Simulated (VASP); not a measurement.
A run of VASP 6.6.1:

Contents of INCAR:

```
SYSTEM = SnGe
PREC = Accurate
ENCUT = 520
EDIFF = 1E-6
ISMEAR = -1
SIGMA = 0.15
LREAL = .False.
LASPH = .True.
NELM = 100
ALGO = Normal
ISIF = 2
LWAVE = .False.
LCHARG = .False.
GGA = PE
NBANDS = 21
```

Contents of KPOINTS:

```
Automatic mesh
0
Gamma
  12 12 12
  0 0 0
```

The input POSCAR:

```
SnGe
1.0
    0.0000000000      2.8811000000      2.8811000000
    2.8811000000      0.0000000000      2.8811000000
    2.8811000000      2.8811000000      0.0000000000
Sn Ge
1 1
Direct
    0.0000000000      0.0000000000      0.0000000000
    0.5000000000      0.5000000000      0.5000000000
```

Potentials or basis: VASP PAW PBE potentials, release 64 (Sn_d, Ge_d).

Launch:

```bash
$ cat potpaw_PBE.64/Sn_d/POTCAR potpaw_PBE.64/Ge_d/POTCAR > POTCAR
$ mpirun -np 1 vasp_std > vasp.out
```

Hardware: 1 thread of Intel(R) Xeon(R) Platinum 8488C (Sapphire Rapids), with other jobs on the host.

Problem. How long does it take, and how much memory?

Solution. Run time: 56 s on 1 thread of Intel(R) Xeon(R) Platinum 8488C (Sapphire Rapids) (shared host), peak memory 0.21 GiB. Counts: scf iterations 11, k points 72.
